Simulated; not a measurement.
# Rb$_{3}$Sb: reading a single point

```yaml
crystal:
  lattice:
    - [6.17532, 0.00000, 0.00000]
    - [-3.08766, 5.34798, 0.00000]
    - [0.00000, 0.00000, 10.91734]
  atoms:
    - { symbol: Sb, position: [0.33330, 0.66670, 0.25000] }
    - { symbol: Sb, position: [0.66660, 0.33330, 0.75000] }
    - { symbol: Rb, position: [0.00000, 0.00000, 0.25000] }
    - { symbol: Rb, position: [0.00000, 0.00000, 0.75000] }
    - { symbol: Rb, position: [0.33330, 0.66670, 0.58300] }
    - { symbol: Rb, position: [0.66660, 0.33330, 0.08300] }
    - { symbol: Rb, position: [0.33330, 0.66670, 0.91700] }
    - { symbol: Rb, position: [0.66670, 0.33340, 0.41700] }
```

The numbers come from plane-wave PAW DFT: r2SCAN, no spin polarisation, 500 eV, 6×6×3 Γ-centred k points, fermi-dirac occupations (width 0.1282 eV). Nothing was relaxed.

Question: Is the cell too large or too small?

Answer: The pressure is 1.3 GPa (compression positive), so with the atoms held at these fractions the cell would first expand.

Question: Is there a gap?

Answer: Counting bands on this mesh leaves a gap of 0.53 eV, but it is narrow, so a finer mesh and a narrower smearing would have to settle it.

Question: Are the atoms at rest?

Answer: Nearly at rest: the largest force is 0.043 eV/Å.

Question: What do density and ELF say about some of the short contacts?

Answer: Sb–Rb at 3.56 Å: least valence density 0.09 e/Å³ and ELF 0.08 there. Rb–Rb at 3.65 Å: least valence density 0.03 e/Å³ and ELF 0.01 there, so no covalent bond. Both are smooth PAW fields, read partly inside the augmentation spheres.

Origin: a known structure type with other elements, at an estimated volume, so it need not be a known compound. Caveats: the gap is not wide against the smearing.

Run time: the run behind this (8 atoms in its input) took 1.8 min of wall time on one thread (processor not recorded). The program was a development build.
